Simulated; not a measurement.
Set up this calculation, as the native input.

```yaml
Task: relaxation of cell and atoms
Functional: PBEsol
Dispersion: D3(BJ)
Potentials_or_basis: built-in PAW
Cutoff: "420 eV (not typed: the program's choice for these potentials)"
k_mesh: 8 × 8 × 6
Occupations: fermi-dirac, width 0.05 eV
Spin: no spin polarisation
```

CuO:

```
Cu O
1.0
     3.17550    0.00000    0.00000
     0.00000    3.17550    0.00000
     0.00000    0.00000    4.64953
Cu O
2 2
Cartesian
  0.0000 0.0000 0.0000
  1.5877 1.5877 0.0000
  1.5877 0.0000 1.2414
  0.0000 1.5877 3.4081
```

The cell was built by a generator and needn't be a form met in nature.

One way to write it, as run:

input.yaml

```yaml
crystal:
  lattice:
    - [3.1754955, 0.0, 0.0]
    - [0.0, 3.1754955, 0.0]
    - [0.0, 0.0, 4.64953187]
  atoms:
    - { symbol: Cu, position: [0.0, 0.0, 0.0] }
    - { symbol: Cu, position: [0.5, 0.5, 0.0] }
    - { symbol: O, position: [0.5, 0.0, 0.267] }
    - { symbol: O, position: [0.0, 0.5, 0.733] }
hamiltonian:
  xc: pbesol
  pseudopotentials: { kind: paw }
  dispersion: d3bj
kpoints:
  mp_grid: { grid: [8, 8, 6] }
scf:
  occupations: { method: fermi_dirac, width: 0.05 }
output:
  forces: true
  stress: true
  eigenvalues: true
  write_density: true
  write_potential: true
  elf: true
  volumetric_format: npy
relax:
  f_tol: 0.01
  max_steps: 40
  cell: { stress_tol: 0.05 }
```

Potentials or basis: built-in PAW.

Command:

```sh
$ dft run input.yaml --threads 2 --pin off --max-ram 5632MiB --backend cpu --events-out ev --progress --plain --runs-dir out
```

It gave:

```
Relaxed volume                         : 10.96 Å³/atom
Relaxed cell                           : a = 3.826 Å, b = 3.826 Å, c = 2.996 Å, α = 90.00°, β = 90.00°, γ = 90.00°
Space group after relaxing (to 0.05 Å) : P4/mmm (No. 123)
Energy gained by relaxing              : 686.1 meV/atom
Ionic steps                            : 24
Pressure after relaxing                : 0.0 GPa
Band gap on the k mesh                 : none (metal or under the smearing width)
```

Caveat: the plane-wave basis is chosen anew once the cell has moved, so the energies of steps on either side of that aren't comparable; the pressure holds a Pulay correction of +0.7 GPa for the finite cutoff; the run has no spin polarisation; semilocal functionals often make such compounds metallic where correlation or magnetic order opens a gap, which also shifts bond lengths; pairwise dispersion overbinds metals, which lowers pressure and volume; the PAW data sets come from PBE, with cores solved anew for the run's functional, which leaves a small shift of forces and pressure.

It took 77 s on 2 threads of Arm Neoverse V1, on a shared host, peak memory 0.38 GiB.
